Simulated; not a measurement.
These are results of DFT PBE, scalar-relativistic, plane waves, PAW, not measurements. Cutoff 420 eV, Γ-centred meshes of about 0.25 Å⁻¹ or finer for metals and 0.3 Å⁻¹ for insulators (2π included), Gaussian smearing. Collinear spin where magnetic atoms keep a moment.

All energies are static (0 K, no zero-point motion).

Compare these two cells of OsBr4, each relaxed at this level.

A. (ferromagnetic moments up to 1.1 μB) Space group Cmmm (No. 65), orthorhombic, a = 8.914 Å, b = 10.344 Å, c = 3.823 Å. Os has 6 Br at 2.43–2.54 Å; around Br on a site of symmetry 2mm lies 1 Os at 2.43 Å; Br on a site of symmetry m2m is surrounded by 2 Os at 2.54 Å.

B. (no moments) Space group P-43m (No. 215), cubic, a = 6.470 Å. Os has 4 Br at 2.34 Å; Br is surrounded by 1 Os at 2.34 Å.

Question: Which would you expect to be lower, and how large is the difference?

Answer: A is lower, by 215 meV/atom. A has space group Cmmm (No. 65), 35.2 Å³/atom and a gap of 0.33 eV on its mesh; B has space group P-43m (No. 215), 54.2 Å³/atom and a gap of 0.67 eV. Counting Br atoms around Os (those within 1.25 times the shortest such distance or 1.15 times the sum of covalent radii), A has Os 6 and B has Os 4. Their magnetic states differ too, which can make part of the margin. Both come from trial cells of a structure search.

Weakly bound directions are ill-defined at this level, which has no dispersion term (Cmmm, P-43m), and this can change margins and order among such cells. These runs have no spin–orbit coupling, which can matter for Os. Kohn–Sham gaps at this level usually fall short of measured ones. The magnetic state reached may not be the lowest. Trial moments fell under 0.15 μB along the way in P-43m; another start might hold them. Small gaps are read on the mesh alone, and bands can cross between its points. Cells relaxed within their symmetry can be saddle points. Some types were kept out of the candidates beforehand, so the set may lack a known form.

Time and hardware: 3 of the runs behind this (PBE cell relaxation; inputs of 5 atoms) took 13 s to 15 min of wall time each, on one thread of Arm Neoverse V2. Launch command: `dft run input.yaml --threads 1 --pin off --max-ram 2560MiB --backend cpu --events-out ev --progress --plain --runs-dir out`. The hosts were shared with other jobs. The program was a development build.
